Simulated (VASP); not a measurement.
Input of a VASP 6.6.1 run:

The input INCAR:

```
SYSTEM = MgZn2O3
ALGO     = Fast           ! electronic algorithm
EDIFF    = 1E-4           ! SCF threshold, eV
EDIFFG   = -0.08          ! ionic threshold
ENCUT    = 520            ! plane-wave cutoff, eV
GGA      = PE             ! functional
IBRION   = 2              ! ionic algorithm
ISIF     = 3              ! what is computed and relaxed
ISMEAR   = 0              ! smearing method
LASPH    = .True.         ! aspherical terms in the spheres
LCHARG   = .False.        ! write CHGCAR
LREAL    = .False.        ! projectors in reciprocal space
LWAVE    = .False.        ! write WAVECAR
NELM     = 60             ! most SCF steps
NSW      = 24             ! ionic steps
PREC     = Normal         ! precision mode
SIGMA    = 0.15           ! smearing width, eV
```

KPOINTS

```
k-points
0
Gamma
  4 4 4
  0 0 0
```

File POSCAR:

```
MgZn2O3
1.0
    2.3490460300      1.3562223600      3.7515778200
   -2.3490460300      1.3562223600      3.7515778200
    0.0000000000     -2.7124447100      3.7515778200
Mg Zn O
1 2 3
Direct
    0.0000000000      0.0000000000      0.0000000000
    0.6234436000      0.6234436000      0.6234436000
    0.3765564000      0.3765564000      0.3765564000
    0.0000000000      0.5000000000      0.0000000000
    0.5000000000      0.0000000000      0.0000000000
    0.0000000000      0.0000000000      0.5000000000
```

Potentials or basis: VASP PAW PBE potentials, release 64 (Mg, Zn, O).

Launch:

```sh
$ cat potpaw_PBE.64/Mg/POTCAR potpaw_PBE.64/Zn/POTCAR potpaw_PBE.64/O/POTCAR > POTCAR
$ mpirun -np 1 vasp_std > vasp.out
```

Q: Predict the space group after relaxing (to 0.05 Å).

A: R-3m (No. 166).

Q: Estimate the band gap on the k mesh.

A: None (metal or under the smearing width).

Q: Predict the relaxed volume.

A: 11.73 Å³/atom.

Forces on the atoms (eV/Å):
```
Mg   0.000  0.000  0.000
Zn   0.000  0.000  0.070
Zn   0.000  0.000 -0.070
O    0.000  0.000  0.000
O    0.000  0.000  0.000
O    0.000  0.000  0.000
```

Caveat: the k mesh is coarse (spacing up to 0.41 Å⁻¹), so the values aren't converged; the relaxation stopped at a loose force limit of 0.08 eV/Å, so its end isn't a converged minimum.

The PBE cell relaxation behind this (6 atoms in its input) took 1.8 min (wall time) on one MPI rank of Intel Xeon 6975P-C (Granite Rapids). The host was shared, so the time is rough.
